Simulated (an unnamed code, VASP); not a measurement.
**CdTe in VASP and in the unnamed code**

Contents of POSCAR:

```
CdTe
1.0
    0.1371605029      3.3036291730      3.3036291730
    3.3036291730      0.1371605029      3.3036291730
    3.3036291730      3.3036291730      0.1371605029
Cd Te
1 1
Direct
    0.0043199939      0.0043199939      0.0043199939
    0.2456800061      0.2456800061      0.2456800061
```

File INCAR.step1:

```
SYSTEM = CdTe
ALGO = Normal
EDIFF = 1E-5
ENCUT = 520
GGA = PE
ISIF = 2
ISMEAR = 0
LASPH = .True.
LCHARG = .False.
LREAL = .False.
LWAVE = .True.
NBANDS = 16
NELM = 100
PREC = Accurate
SIGMA = 0.01
```

The input INCAR.step2:

```
SYSTEM = CdTe
ALGO = Normal
EDIFF = 1E-7
ENCUT = 520
GGA = PE
HFSCREEN = 0.2079
ISIF = 2
ISMEAR = 0
ISTART = 1
LASPH = .True.
LCHARG = .False.
LHFCALC = .True.
LREAL = .False.
LWAVE = .False.
NBANDS = 16
NELM = 100
PREC = Accurate
PRECFOCK = Normal
SIGMA = 0.01
```

KPOINTS

```
k-points
0
Gamma
  4 4 4
  0 0 0
```

Input for the unnamed code:

```yaml
crystal:
  lattice:
    - [0.1371605029, 3.303629173, 3.303629173]
    - [3.303629173, 0.1371605029, 3.303629173]
    - [3.303629173, 3.303629173, 0.1371605029]
  atoms:
    - { symbol: Cd, position: [0.0043199939, 0.0043199939, 0.0043199939] }
    - { symbol: Te, position: [0.2456800061, 0.2456800061, 0.2456800061] }
kpoints:
  mp_grid: { grid: [4, 4, 4] }
  band_path:
    path:
      - [0.0, 0.0, 0.0]
      - [-0.5, -0.5, 0.0]
      - [-0.375, -0.375, 0.25]
      - [-0.375, 0.0, 0.375]
      - [0.0, 0.0, 0.5]
      - [-0.5, -0.25, 0.25]
    npoints: 1
hamiltonian:
  xc: hse06
scf:
  occupations: { method: fixed }
  n_extra_bands: 4
output:
  forces: true
  stress: true
  eigenvalues: true
```

Change from the starting cell: epitaxial_111 strain -3.5%.

Alike in both runs: task single point; functional HSE06; k mesh 4 × 4 × 4; no spin polarisation.

|  | VASP | unnamed code |
| --- | --- | --- |
| version | VASP 6.6.1 | unnamed code |
| potentials or method | VASP PAW PBE potentials, release 64 (Cd, Te) | plane waves, PAW |
| plane-wave cutoff (eV) | 520 | 420 |
| occupations | gaussian, width 0.01 eV | fixed |
| valence electrons in the cell | 18 | 36 |

The unnamed code gave:

```
gap on the k mesh at the Fermi level (eV)       : 1.47
pressure (GPa)                                  : 2.0
largest component of the traceless stress (GPa) : 0.88
rms of the force components (eV/Å)              : 0.011
```

Question: Which values does VASP return?

Answer: gap on the k mesh at the Fermi level (eV): 1.39; pressure (GPa): 2.1; largest component of the traceless stress (GPa): 0.88; rms of the force components (eV/Å): 0.012.

Atom by atom the forces differ by 0.001 eV/Å (rms over components). The two sets of potentials don't hold the same shells in valence. The unnamed code warned: «stress_exchange_threshold_loose».

Caveats: the k mesh is coarse (spacing up to 0.43 Å⁻¹), so the values aren't converged, least of all with exact exchange; the PAW data sets were made with another functional, which shifts forces and pressure a little (VASP); spin-orbit coupling is left out, which moves the levels of the heavy elements.
